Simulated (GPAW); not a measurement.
Crystal: Au.

```
Au
1.0
     2.74841    0.00000    0.00000
     0.00000    2.74841    0.00000
     0.00000    0.00000    2.74841
Au
1
Cartesian
  1.3742 1.3742 1.3742
```

The cell was built by a generator and needn't be a form met in nature.

- Program: GPAW 26.7.0
- Task: relaxation of cell and atoms
- Functional: PBEsol
- Dispersion: D3(BJ)+ATM
- Potentials or basis: PAW data sets generated in the run's folder for this functional
- Cutoff: 600 eV
- Basis: pw
- k mesh: 10 × 10 × 10
- Occupations: fermi-dirac, width 0.05 eV
- Spin: no spin polarisation

At the start: pressure -7.6 GPa; volume 20.76 Å³/atom.

Problem. How do energy, volume and symmetry change on relaxing?

Solution. Over 4 steps the energy falls by 33.8 meV/atom and the volume is 19.41 Å³/atom (-6.5 %); space group Pm-3m (No. 221, to 0.05 Å).

The path:
| step | energy change (eV) | largest force (eV/Å) | pressure (GPa) | volume (Å³) |
| --- | --- | --- | --- | --- |
| 1 | 0.0000 | 0.0000 | -7.58 | 20.76 |
| 2 | -0.0288 | 0.0000 | -3.19 | 19.90 |
| 3 | -0.0337 | 0.0000 | 0.43 | 19.35 |
| 4 | -0.0338 | 0.0000 | -0.03 | 19.41 |

Final structure:
```xyz
1
Lattice="2.6874 0.0000 0.0000 0.0000 2.6874 0.0000 0.0000 0.0000 2.6874" Properties=species:S:1:pos:R:3 pbc="T T T"
Au    1.3437    1.3437    1.3437
```

Caveat: with this Au data set, volumes or pressures lay over 1.5 % or 2 GPa off other programs in two to four cells of ten; the real-space grid changes only in steps as the cell moves; pairwise dispersion overbinds metals, which lowers pressure and volume.

Cost: the GPAW run behind this took 31 s on one thread of Arm Neoverse V1. The host was shared with other jobs, which can slow a run.
